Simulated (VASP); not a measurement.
# HfB3 (Pm-3m) in VASP: further runs, part 2 of 3

VASP 6.6.1. The steps go on from the part before.

## 3. Relaxation of cell and atoms, PBE

The input, INCAR:

```
SYSTEM = HfB3
PREC     = Accurate       ! precision mode
ENCUT    = 600            ! plane-wave cutoff, eV
EDIFF    = 1E-6           ! SCF threshold, eV
ISMEAR   = 0              ! smearing method
SIGMA    = 0.1            ! smearing width, eV
LREAL    = .FALSE.        ! projectors in reciprocal space
LASPH    = .TRUE.         ! aspherical terms in the spheres
NELM     = 100            ! most SCF steps
ALGO     = Normal         ! electronic algorithm
ISIF     = 3              ! what is computed and relaxed
LWAVE    = .FALSE.        ! write WAVECAR
LCHARG   = .FALSE.        ! write CHGCAR
GGA      = PE             ! functional
IBRION   = 2              ! ionic algorithm
NSW      = 100            ! ionic steps
EDIFFG   = -0.005         ! ionic threshold
```

The input, KPOINTS:

```
regular mesh
0
G
  12 12 12
  0 0 0
```

The input, POSCAR:

```
HfB3
1.0
    3.3893891880      0.0000000000      0.0000000000
    0.0000000000      3.3893891880      0.0000000000
    0.0000000000      0.0000000000      3.3893891880
Hf B
1 3
Direct
    0.0000000000      0.0000000000      0.0000000000
    0.5000000000      0.5000000000      0.0000000000
    0.5000000000      0.0000000000      0.5000000000
    0.0000000000      0.5000000000      0.5000000000
```

Potentials or basis: VASP PAW PBE potentials, release 64 (Hf_pv, B).

Launch:

```sh
> cat potpaw_PBE.64/Hf_pv/POTCAR potpaw_PBE.64/B/POTCAR > POTCAR
> mpirun -np 1 vasp_std > vasp.out
```

OUTCAR:

```text
SYSTEM = HfB3
   PREC = Accurate
   ENCUT = 600
   EDIFF = 1E-6
   ISMEAR = 0
   LREAL = .FALSE.
   LASPH = .TRUE.
   NELM = 100
   ISIF = 3
   GGA = PE
   IBRION = 2
   NSW = 100
   EDIFFG = -0.005

 ion  position               nearest neighbor table
   1  0.000  0.000  0.000-   2 2.40   3 2.40   4 2.40   3 2.40   4 2.40   2 2.40   4 2.40   4 2.40
                             2 2.40   3 2.40   3 2.40   2 2.40
   2  0.500  0.500  0.000-   1 2.40   1 2.40   1 2.40   1 2.40
   3  0.500  0.000  0.500-   1 2.40   1 2.40   1 2.40   1 2.40
   4  0.000  0.500  0.500-   1 2.40   1 2.40   1 2.40   1 2.40

  LATTYP: Found a simple cubic cell.
 ALAT       =     3.3893891880

  Lattice vectors:

 A1 = (   3.3893891880,   0.0000000000,   0.0000000000)
 A2 = (   0.0000000000,   3.3893891880,   0.0000000000)
 A3 = (   0.0000000000,   0.0000000000,   3.3893891880)

Analysis of symmetry for initial positions (statically):
=====================================================================
 Subroutine PRICEL returns:
 Original cell was already a primitive cell.

 Routine SETGRP: Setting up the symmetry group for a
 simple cubic supercell.

 Subroutine GETGRP returns: Found 48 space group operations
 (whereof 48 operations were pure point group operations)
 out of a pool of 48 trial point group operations.

The static configuration has the point symmetry O_h .

Analysis of symmetry for dynamics (positions and initial velocities):
=====================================================================
 Subroutine PRICEL returns:
 Original cell was already a primitive cell.

 Routine SETGRP: Setting up the symmetry group for a
 simple cubic supercell.

 Subroutine GETGRP returns: Found 48 space group operations
 (whereof 48 operations were pure point group operations)
 out of a pool of 48 trial point group operations.

The dynamic configuration has the point symmetry O_h .

 Subroutine INISYM returns: Found 48 space group operations
 (whereof 48 operations are pure point group operations),
 and found     1 'primitive' translations

----------------------------------------------------------------------------------------

                                     Primitive cell

  volume of cell :      38.9372

  direct lattice vectors                    reciprocal lattice vectors
     3.389389188  0.000000000  0.000000000     0.295038411  0.000000000  0.000000000
     0.000000000  3.389389188  0.000000000     0.000000000  0.295038411  0.000000000
     0.000000000  0.000000000  3.389389188     0.000000000  0.000000000  0.295038411

  length of vectors
     3.389389188  3.389389188  3.389389188     0.295038411  0.295038411  0.295038411

  position of ions in fractional coordinates (direct lattice)
     0.000000000  0.000000000  0.000000000
     0.500000000  0.500000000  0.000000000
     0.500000000  0.000000000  0.500000000
     0.000000000  0.500000000  0.500000000

  ion indices of the primitive-cell ions
   primitive index   ion index
                 1           1
                 2           2
                 3           3
                 4           4

----------------------------------------------------------------------------------------

[... 58 lines left out ...]
   NGXF,Y,Z  is equivalent  to a cutoff of  27.47, 27.47, 27.47 a.u.
 SYSTEM =  HfB3
   PREC   = accura    normal or accurate (medium, high low for compatibility)
   ISTART =      0    job   : 0-new  1-cont  2-samecut
   ICHARG =      2    charge: 1-file 2-atom 10-const
   ISPIN  =      1    spin polarized calculation?
   LNONCOLLINEAR =      F non collinear calculations
   LSORBIT =      F    spin-orbit coupling
   LASPH  =      T    aspherical Exc in radial PAW
   ENCUT  =  600.0 eV  44.10 Ry    6.64 a.u.   6.77  6.77  6.77*2*pi/ulx,y,z
   NELM   =    100;   NELMIN=  2; NELMDL= -5     # of ELM steps
   EDIFF  = 0.1E-05   stopping-criterion for ELM
   LREAL  =      F    real-space projection
   EDIFFG = -.5E-02   stopping-criterion for IOM
   NSW    =    100    number of steps for IOM
   IBRION =      2    ionic relax: 0-MD 1-quasi-New 2-CG
   NFREE  =      1    steps in history (QN), initial steepest desc. (CG)
   ISIF   =      3    stress and relaxation
   ISYM   =      2    0-nonsym 1-usesym 2-fastsym
   POTIM  = 0.5000    time-step for ionic-motion
   TEBEG  =    0.0;   TEEND  =   0.0 temperature during run
   PSTRESS=    0.0 pullay stress
   NELECT =      19.0000    total number of electrons
   NUPDOWN=      -1.0000    fix difference up-down
   EMIN   =  10.00;   EMAX   =-10.00  energy-range for DOS
   EFERMI =   0.00;   METHOD = LEGACY
   ISMEAR =     0;   SIGMA  =   0.10  broadening in eV -4-tet -1-fermi 0-gaus
   EFERMI_NEDOS =   21; number of points for ismear=-14 and -15
   IALGO  =     38    algorithm
   IMIX   =      4    mixing-type and parameters
     AMIX     =   0.40;   BMIX     =  1.00
     AMIX_MAG =   1.60;   BMIX_MAG =  1.00
  volume/ion in A,a.u.               =       9.73        65.69
  Fermi-wavevector in a.u.,A,eV,Ry     =   1.288857  2.435586 22.601335  1.661151
  Thomas-Fermi vector in A             =   2.420785
   LORBIT       =      0    0 simple, 1 ext, 2 COOP (PROOUT), +10 PAW based schemes
   GGA     = PE    functional components
   LHFCALC =     F    Hartree Fock is set to
   AEXX    =    0.0000 exact exchange contribution
   IVDW    =     0    specifies the selected vdW correction
   LEPSILON=     F    determine dielectric tensor
   LRPA    =     F    only Hartree local field effects (RPA)
 conjugate gradient relaxation of ions
 non-spin polarized calculation
 Gauss-broadening in eV      SIGMA  =   0.10
  energy-cutoff  :      600.00
  volume of cell :       38.94
 maximum number of plane-waves:      1328
 NGX is ok and might be reduce to    28
   NGX = 13   NGY = 13   NGZ = 13

--------------------------------------- Ionic step        1  -------------------------------------------

 number of electron      19.0000004 magnetization

 Free energy of the ion-electron system (eV)
  ---------------------------------------------------
  ext. energy  EPLUGINS =         0.00000000
  ---------------------------------------------------
  free energy    TOTEN  =       -28.21353653 eV

  energy without entropy =      -28.20576944  energy(sigma->0) =      -28.20965298

------------------------ aborting loop because EDIFF is reached ----------------------------------------

  FORCE on cell =-STRESS in cart. coord.  units (eV):
  Direction    XX          YY          ZZ          XY          YZ          ZX
  --------------------------------------------------------------------------------------
  -------------------------------------------------------------------------------------
  Total        0.3078873      0.3078873      0.3078873     -0.0000000      0.0000000     -0.0000000
  in kB       12.6688731     12.6688731     12.6688731     -0.0000000      0.0000000     -0.0000000
  external PRESSURE =      12.6688731 kB  Pullay stress =       0.0000000 kB
[... 63 lines left out ...]
--------------------------------------- Ionic step        3  -------------------------------------------

 number of electron      19.0000004 magnetization

 Free energy of the ion-electron system (eV)
  ---------------------------------------------------
  ext. energy  EPLUGINS =         0.00000000
  ---------------------------------------------------
  free energy    TOTEN  =       -28.21452080 eV

  energy without entropy =      -28.20659313  energy(sigma->0) =      -28.21055697

 E-fermi :   7.1207     XC(G=0): -12.2880

 val. band max:        7.1105242408   @ k =   0.1667   0.1667   0.0833
 cond. band min:       7.1235914975   @ k =   0.4167   0.0833   0.0833
 fundamental gap:      0.0130672567
 Fermi energy:         7.1206717585

 k-point     1 :       0.0000    0.0000    0.0000
  band No.  band energies     occupation
      1     -22.8230      2.00000
      2     -22.8230      2.00000
      3     -22.8230      2.00000
      4      -6.3525      2.00000
      5       2.1920      2.00000
      6       2.1920      2.00000
      7       3.9320      2.00000
      8       3.9320      2.00000
      9       3.9320      2.00000
     10       9.8852      0.00000
     11       9.8852      0.00000
     12       9.8852      0.00000
     13       9.9506      0.00000
[... 354 lines left out ...]
  band No.  band energies     occupation
      1     -23.0877      2.00000
      2     -23.0232      2.00000
      3     -22.7590      2.00000
      4      -3.1072      2.00000
      5      -1.2313      2.00000
      6       0.4952      2.00000
      7       2.1530      2.00000
      8       3.9785      2.00000
      9       4.9995      2.00000
     10       7.6369      0.00000
     11       8.9016      0.00000
     12       9.2018      0.00000
     13       9.6231      0.00000

 [... further k-points ...]
[... 5 lines left out ...]
  --------------------------------------------------------------------------------------
  -------------------------------------------------------------------------------------
  Total        0.0068923      0.0068923      0.0068923     -0.0000000     -0.0000000     -0.0000000
  in kB        0.2817856      0.2817856      0.2817856     -0.0000000     -0.0000000     -0.0000000
  external PRESSURE =       0.2817856 kB  Pullay stress =       0.0000000 kB
[... 19 lines left out ...]
  FREE ENERGIE OF THE ION-ELECTRON SYSTEM (eV)
  ---------------------------------------------------
  free  energy   TOTEN  =       -28.2145208038 eV

  energy  without entropy=      -28.2065931348  energy(sigma->0) =      -28.21055697

 reached required accuracy - stopping structural energy minimisation
```

It took 81 s on 1 thread of Intel Xeon Platinum 8488C (Sapphire Rapids), shared host; peak memory 0.2 GiB.

Results:

```
Free energy                            : -28.2145 eV
Relaxed volume                         : 9.80 Å³/atom
Relaxed cell                           : a = 3.397 Å, b = 3.397 Å, c = 3.397 Å, α = 90.00°, β = 90.00°, γ = 90.00°
Space group after relaxing (to 0.05 Å) : Pm-3m (No. 221)
Energy gained by relaxing              : 0.2 meV/atom
Ionic steps                            : 3
Pressure after relaxing                : 0.0 GPa
Band gap on the k mesh                 : none (metal or under the smearing width)
```

Step by step:
```
step  energy change (eV)  largest force (eV/Å)  pressure (GPa)  volume (Å³)
   1              0.0000                0.0000            1.27        38.94
   2             -0.0005                0.0000           -0.89        39.37
   3             -0.0010                0.0000            0.03        39.19
```

Final structure:
```
Hf B
1.0
     3.39667    0.00000    0.00000
     0.00000    3.39667    0.00000
     0.00000    0.00000    3.39667
Hf B
1 3
Direct
  0.00000 0.00000 0.00000
  0.50000 0.50000 0.00000
  0.50000 0.00000 0.50000
  0.00000 0.50000 0.50000
```

Spin-orbit coupling is left out, which matters for the levels of Hf.

## 4. Single point, PBE (cell and atoms relaxed tightly for response)

The input, INCAR:

```
PREC = Accurate
ENCUT = 520
EDIFF = 1E-7
ISMEAR = -1
SIGMA = 0.15
LREAL = F
LASPH = T
NELM = 100
ALGO = Normal
ISIF = 2
LWAVE = F
LCHARG = F
GGA = PE
NBANDS = 18
```

The input, KPOINTS:

```
Automatic mesh
0
Gamma
  12 12 12
```

The input, POSCAR:

```
HfB3
1.0
    3.3920245134      0.0000000000      0.0000000000
    0.0000000000      3.3920245134      0.0000000000
    0.0000000000      0.0000000000      3.3920245134
Hf B
1 3
Direct
    0.0000000000      0.0000000000      0.0000000000
    0.5000000000      0.5000000000      0.0000000000
    0.5000000000      0.0000000000      0.5000000000
    0.0000000000      0.5000000000      0.5000000000
```

Potentials or basis: VASP PAW PBE potentials, release 64 (Hf_pv, B).

Launch:

```sh
> cat potpaw_PBE.64/Hf_pv/POTCAR potpaw_PBE.64/B/POTCAR > POTCAR
> mpirun -np 1 vasp_std > vasp.out
```

OUTCAR:

```text
PREC = Accurate
   ENCUT = 520
   EDIFF = 1E-7
   ISMEAR = -1
   LREAL = F
   LASPH = T
   NELM = 100
   ISIF = 2
   GGA = PE

 ion  position               nearest neighbor table
   1  0.000  0.000  0.000-   2 2.40   3 2.40   4 2.40   3 2.40   4 2.40   2 2.40   4 2.40   4 2.40
                             2 2.40   3 2.40   3 2.40   2 2.40
   2  0.500  0.500  0.000-   1 2.40   1 2.40   1 2.40   1 2.40
   3  0.500  0.000  0.500-   1 2.40   1 2.40   1 2.40   1 2.40
   4  0.000  0.500  0.500-   1 2.40   1 2.40   1 2.40   1 2.40

  LATTYP: Found a simple cubic cell.
 ALAT       =     3.3920245134

  Lattice vectors:

 A1 = (   3.3920245134,   0.0000000000,   0.0000000000)
 A2 = (   0.0000000000,   3.3920245134,   0.0000000000)
 A3 = (   0.0000000000,   0.0000000000,   3.3920245134)

Analysis of symmetry for initial positions (statically):
=====================================================================
 Subroutine PRICEL returns:
 Original cell was already a primitive cell.

 Routine SETGRP: Setting up the symmetry group for a
[... 166 lines left out ...]
  ext. energy  EPLUGINS =         0.00000000
  ---------------------------------------------------
  free energy    TOTEN  =       -28.26350454 eV

  energy without entropy =      -28.16062126  energy(sigma->0) =      -28.21206290

 E-fermi :   7.1285     XC(G=0): -12.3063

 val. band max:        7.1238559259   @ k =   0.5000   0.0833   0.0833
 cond. band min:       7.1520946772   @ k =   0.1667   0.1667   0.0833
 fundamental gap:      0.0282387514
 Fermi energy:         7.1284854683

 k-point     1 :       0.0000    0.0000    0.0000
  band No.  band energies     occupation
      1     -22.7664      2.00000
      2     -22.7664      2.00000
      3     -22.7664      2.00000
      4      -6.3468      2.00000
      5       2.2193      2.00000
      6       2.2193      2.00000
[... 481 lines left out ...]
      5      -1.2128      2.00000
      6       0.5256      2.00000
[... 10 lines left out ...]
     17      15.7771      0.00000
     18      16.3459      0.00000

 [... further k-points ...]
[... 5 lines left out ...]
  --------------------------------------------------------------------------------------
  -------------------------------------------------------------------------------------
  Total        0.2160397      0.2160397      0.2160397     -0.0000000     -0.0000000      0.0000000
  in kB        8.8688482      8.8688482      8.8688482     -0.0000000     -0.0000000      0.0000000
  external PRESSURE =       8.8688482 kB  Pullay stress =       0.0000000 kB

 VOLUME and BASIS-vectors are now :
 -----------------------------------------------------------------------------
  energy-cutoff  :      520.00
  volume of cell :       39.03
      direct lattice vectors                 reciprocal lattice vectors
     3.392024513  0.000000000  0.000000000     0.294809190  0.000000000  0.000000000
     0.000000000  3.392024513  0.000000000     0.000000000  0.294809190  0.000000000
     0.000000000  0.000000000  3.392024513     0.000000000  0.000000000  0.294809190

 POSITION                                       TOTAL-FORCE (eV/Angst)
 -----------------------------------------------------------------------------------
      0.00000      0.00000      0.00000         0.000000      0.000000      0.000000
      1.69601      1.69601      0.00000         0.000000      0.000000      0.000000
      1.69601      0.00000      1.69601         0.000000      0.000000      0.000000
      0.00000      1.69601      1.69601         0.000000      0.000000      0.000000
 -----------------------------------------------------------------------------------
    total drift:                               -0.000000     -0.000000     -0.000000

  FREE ENERGIE OF THE ION-ELECTRON SYSTEM (eV)
  ---------------------------------------------------
  free  energy   TOTEN  =       -28.2635045387 eV

  energy  without entropy=      -28.1606212595  energy(sigma->0) =      -28.21206290
```

It took 40 s on 1 thread of Intel Xeon Platinum 8488C (Sapphire Rapids), shared host; peak memory 0.19 GiB.

Results:

```
Free energy            : -28.2635 eV
Pressure               : 0.9 GPa
Band gap on the k mesh : none (metal or under the smearing width)
```

The run has no spin-orbit coupling, so splittings on Hf are missing.

[end of part 2 of 3]
